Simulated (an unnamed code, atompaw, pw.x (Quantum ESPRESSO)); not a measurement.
## B: does the PAW (atompaw) potential hold in the solid?

atompaw 4.2.0.5 input, output lines left out:

```
B 5
LDA-PW scalarrelativistic loggrid 1500 logderivrange -3 5 201
2 2 0 0 0 0
2 0 1.5
2 1 1.5
0 0 0
c
v
v
2
3.00 2.25 2.65 2.90
y
3.7
n
y
3.25
n
y
-0.1
y
1.6
n
custom rrkj vanderbiltortho besselshape
3 0.5 troulliermartins
3.00
3.00
3.00
3.00
3.00
3.00
```

Atomic tests: cutoffs needed: 6 Ry and 8 Ry (the cutoffs (Ry, on a coarse ladder) from which the occupation-weighted sum of valence levels, in a spherical-Bessel basis at the reference potential, stays within 10 and 1 mRy of its value at 400 Ry); ghost test: no extra level below or beside the all-electron valence levels (s, p, d, f tested) (spherical-Bessel basis up to 400 Ry, 20 bohr box); lowest eigenvalue of the overlap operator: 0.81 (p channel).

Crystal test: diamond B in pw.x 7.5, no spin, 11³ k-points, Fermi–Dirac smearing 0.01 Ry, cutoffs 40/400 Ry. The reference is all-electron LAPW (unnamed code) with the same functional, mesh and smearing; V0 and B0 come from Birch–Murnaghan fits to the pressures at five volumes. Errors are pseudo minus all-electron; Δ is the rms difference of the E(V) curves that follow from these fits, minima aligned, over ±6 % about the mean V0. Mesh and smearing are coarse, so the numbers serve the comparison and aren't converged zero-temperature values; the lattice is a test structure that the element need not adopt.

All-electron: a0 = 4.003 Å (V0 = 8.02 Å³/atom), B0 = 189.6 GPa.

Task: How far does the potential miss the all-electron equation of state?

Result: mean pressure error (GPa): +18.69. The pressure does not cross zero within the volumes sampled, so no fit is given. The largest radius (3.00 bohr) exceeds half the bond length (1.64 bohr), so the spheres overlap, which is one possible source of error among others. This is a poor potential for the solid.

```
V (Å³/atom)  P all-electron (GPa)  P pseudo (GPa)
      7.621                 10.51           32.73
      7.821                  4.90           25.12
      8.022                 -0.11           18.37
      8.223                 -4.58           12.36
      8.423                 -8.58            7.00
```

Task: At the middle volume, how do free energy and pressure move when the wave cutoff is lowered (ecutrho held at 400 Ry)?

Result:

```
cutoff (Ry)  shift of F (meV/atom)  shift of P (GPa)
         18                   +4.8             -0.06
         24                   +0.7             -0.07
         32                   +0.1             +0.00
```

Input at the middle volume:

```
&control
  calculation='scf', prefix='x', pseudo_dir='./', outdir='./tmp', tstress=.true., disk_io='low'
/
&system
  ibrav=0, nat=2, ntyp=1, ecutwfc=40, ecutrho=400, nbnd=10,
  occupations='smearing', smearing='fd', degauss=0.01
/
&electrons
  conv_thr=1e-09, mixing_beta=0.4, electron_maxstep=70
/
ATOMIC_SPECIES
B 1.0 B.UPF
CELL_PARAMETERS angstrom
  0.00000000 2.00183166 2.00183166
  2.00183166 0.00000000 2.00183166
  2.00183166 2.00183166 0.00000000
ATOMIC_POSITIONS crystal
B 0.0000 0.0000 0.0000
B 0.2500 0.2500 0.2500
K_POINTS automatic
11 11 11 0 0 0
```

```bash
pw.x < B.scf.in > B.scf.out
```

Lines of the output:

```
Message from routine setup:
     using ibrav=0 with symmetry is DISCOURAGED, use correct ibrav instead
     lattice parameter (alat)  =       5.3498  a.u.
     unit-cell volume          =     108.2703 (a.u.)^3
     number of electrons       =         6.00
     number of Kohn-Sham states=           10
     kinetic-energy cutoff     =      40.0000  Ry
     charge density cutoff     =     400.0000  Ry
     scf convergence threshold =      1.0E-09
     Exchange-correlation= SLA PW NOGX NOGC
     number of k points=    56  Fermi-Dirac smearing, width (Ry)=  0.0100
     iteration #  1     ecut=    40.00 Ry     beta= 0.40
     total energy              =     -21.73262790 Ry
     estimated scf accuracy    <       0.04547260 Ry
     iteration #  2     ecut=    40.00 Ry     beta= 0.40
     total energy              =     -21.72150469 Ry
     estimated scf accuracy    <       0.01294680 Ry
     iteration #  3     ecut=    40.00 Ry     beta= 0.40
     total energy              =     -21.72240301 Ry
     estimated scf accuracy    <       0.00005082 Ry
     iteration #  4     ecut=    40.00 Ry     beta= 0.40
     total energy              =     -21.72242768 Ry
     estimated scf accuracy    <       0.00008843 Ry
     iteration #  5     ecut=    40.00 Ry     beta= 0.40
     total energy              =     -21.72243703 Ry
     estimated scf accuracy    <       0.00000133 Ry
     iteration #  6     ecut=    40.00 Ry     beta= 0.40
     total energy              =     -21.72243730 Ry
     estimated scf accuracy    <       0.00000315 Ry
     iteration #  7     ecut=    40.00 Ry     beta= 0.40
     total energy              =     -21.72243729 Ry
     estimated scf accuracy    <       0.00000063 Ry
     iteration #  8     ecut=    40.00 Ry     beta= 0.40
     total energy              =     -21.72243730 Ry
     estimated scf accuracy    <       0.00000006 Ry
     iteration #  9     ecut=    40.00 Ry     beta= 0.40
     total energy              =     -21.72243729 Ry
     estimated scf accuracy    <       0.00000007 Ry
     iteration # 10     ecut=    40.00 Ry     beta= 0.40
     total energy              =     -21.72243728 Ry
     estimated scf accuracy    <       0.00000005 Ry
     iteration # 11     ecut=    40.00 Ry     beta= 0.40
     total energy              =     -21.72243728 Ry
     estimated scf accuracy    <          5.8E-09 Ry
     iteration # 12     ecut=    40.00 Ry     beta= 0.40
     the Fermi energy is     6.6768 ev
!    total energy              =     -21.72243728 Ry
     estimated scf accuracy    <          3.0E-10 Ry
     smearing contrib. (-TS)   =      -0.00418470 Ry
     The total energy is F=E-TS. E is the sum of the following terms:
     one-electron contribution =       5.76966801 Ry
     hartree contribution      =       0.66175443 Ry
     xc contribution           =      -4.23127199 Ry
     ewald contribution        =     -12.81583132 Ry
     one-center paw contrib.   =     -11.10257171 Ry
     convergence has been achieved in  12 iterations
          total   stress  (Ry/bohr**3)                   (kbar)     P=      183.65
```

The run at the middle volume (56 k-points, 12 iterations) took about 12 s on one core of a shared host (Intel(R) Xeon(R) Platinum 8259CL CPU @ 2.50GHz, 96 threads, 755 GiB, load 41).
